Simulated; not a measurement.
Infrared modes and screening in BaSrTi₂O₆ (tetragonal BaTiO3 sites, Pmm2)

Perturbation theory with PBEsol on the PBEsol cell, ground state and force constants on a 6×4×6 mesh. (Calculated; spin-unpolarised; the phase may be known or hypothetical.)

The symmetry is Pmm2 (No. 25, orthorhombic); a = 3.923 Å, b = 7.842 Å, c = 3.970 Å in the conventional setting, 12.21 Å³ an atom. Around Ba lie 12 O at 2.75–2.88 Å; around Ti lie 6 O at 1.86–2.11 Å; around O lie 2 Ti at 1.96 Å and 2 Sr at 2.68–2.82 Å and 2 Ba at 2.78–2.88 Å; around O lie 2 Ti at 2.00 Å and 4 Ba at 2.75–2.83 Å; around O lie 2 Ti at 1.86–2.11 Å and 2 Sr at 2.73 Å and 2 Ba at 2.82 Å; around Sr lie 12 O at 2.68–2.88 Å; around O lie 2 Ti at 1.93 Å and 4 Sr at 2.71–2.88 Å.

```yaml
crystal:
  lattice:
    - [3.92324, 0.00000, 0.00000]
    - [0.00000, 7.84242, 0.00000]
    - [0.00000, 0.00000, 3.96962]
  atoms:
    - { symbol: Ba, position: [0.50000, 0.00000, 0.42077] }
    - { symbol: Ti, position: [0.00000, 0.74547, 0.90883] }
    - { symbol: O, position: [0.50000, 0.74284, 0.93700] }
    - { symbol: O, position: [0.00000, 0.00000, 0.93355] }
    - { symbol: O, position: [0.00000, 0.74186, 0.44019] }
    - { symbol: Sr, position: [0.50000, 0.50000, 0.41145] }
    - { symbol: Ti, position: [0.00000, 0.25453, 0.90883] }
    - { symbol: O, position: [0.50000, 0.25716, 0.93700] }
    - { symbol: O, position: [0.00000, 0.50000, 0.94222] }
    - { symbol: O, position: [0.00000, 0.25814, 0.44019] }
```

Optical modes without the longitudinal term (negative means imaginary):
```tsv
ω (cm⁻¹)	degeneracy	IR intensity, summed over the level ((D/Å)²/amu)
-79	1	149.01
-76	1	147.32
88	1	0.00
100	1	2.53
106	1	2.62
150	1	20.27
154	1	1.00
161	1	0.37
161	1	0.06
169	1	0.16
194	1	0.00
251	1	70.32
260	1	0.02
261	1	0.53
261	1	9.96
269	1	0.28
277	1	2.39
302	1	0.76
324	1	2.19
328	1	1.00
465	1	0.00
485	1	10.79
499	1	17.75
502	1	2.78
522	1	9.69
530	1	19.11
718	1	5.41
```

2 optical levels at Γ are imaginary (79i, 76i cm⁻¹, printed negative), so this structure is unstable at this level. Of the real levels 22 are infrared active, the strongest at 251 cm⁻¹.

ε∞: 6.37, 6.38 and 5.90 along x, y and z. Born charges, averaged over directions: Ba +2.78, Ti +6.84, O -3.26 to -3.03, Sr +2.57 e. The program notes that the ground state's band table doesn't vouch for all the bands that the response reads.

For comparison, on the r2SCAN cell the mean ε∞ is 5.50 with r2SCAN (ground state on 6×4×6; least gap 2.26 eV).

The runs are scalar-relativistic, without spin-orbit coupling.

Cost: 7 timed runs behind this took 29 s to 4.4 min of wall time each (median 87 s), on 2 threads of AMD EPYC 7R13 (Zen 3), plus one NVIDIA H100 GPU for 2 of the runs. For example: PBE band structure (10 atoms), 29 s on 2 threads; r2SCAN single point (10 atoms), 32 s on 2 threads; PBEsol phonon run, 80 s on one NVIDIA H100 GPU, with 2 threads; PBE relaxation (10 atoms), 2.1 min on 2 threads; PBEsol relaxation (10 atoms), 2.7 min on 2 threads; r2SCAN relaxation (10 atoms), 4.4 min on 2 threads. Launch command of the longest: `dft run input.yaml --threads 2 --pin off --max-ram 29491MiB --backend cpu --events-out ev --progress --plain --runs-dir out`. Each time covers all that its run computed. The hosts were shared with other jobs. The program was a development build.
